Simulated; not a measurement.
## Equation of state of ytterbium, bcc

Level of theory: DFT, PBE, plane waves (420 eV) with PAW, scalar-relativistic.

The cell is scaled uniformly from the relaxed one, with fractional coordinates and shape fixed. Energies are extrapolated to zero smearing, pressures are those at the given smearing. Magnetic state: spin not included.

```csv
V (Å³/atom),E − E₀ (meV/atom),P (GPa)
30.513,35.4,3.28
31.900,13.9,1.96
33.287,2.8,0.88
34.674,0.1,0.00
36.061,4.3,-0.73
37.448,14.4,-1.32
38.835,29.1,-1.80
```

Question: Fit a third-order Birch-Murnaghan equation.

Answer: V₀ = 34.47 Å³/atom, B₀ = 20 GPa, B₀′ = 3.8.

Time and hardware: 7 timed runs behind this (PBE equation of state) took 3.2 to 6.3 s of wall time each (median 4.7 s), on one thread of Intel Xeon Platinum 8259CL (Skylake/Cascade Lake). Shared hosts; development build.
